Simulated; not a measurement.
The system is PtRh.

```
CELL_PARAMETERS angstrom
0.00000 2.58333 2.58333
2.58333 0.00000 2.58333
2.58333 2.58333 0.00000
ATOMIC_POSITIONS crystal
Rh 0.50000 0.50000 0.50000
Pt 0.00000 0.00000 0.00000
```

The cell was built by a generator and needn't be a form met in nature.

Program: an electronic-structure code. Alike in all runs: level PBE; potentials or basis built-in PAW; cell as given; cutoff (eV) 420. Hardware: 2 threads of Arm Neoverse V2, on a shared host.

Task: Order these runs on this cell by their wall time, lowest first.
A. task single point; spin off; k mesh 9 × 9 × 9; smearing gaussian 0.011 eV
B. task band structure; spin off; k mesh 9 × 9 × 9; smearing fermi-dirac 0.05 eV; points for each segment of the path 14
C. task band structure; spin SOC, no magnetisation; k mesh 7 × 7 × 7; smearing fermi-dirac 0.05 eV; points for each segment of the path 14

Result: A (0.69 s), B (1.7 s), C (12 s).
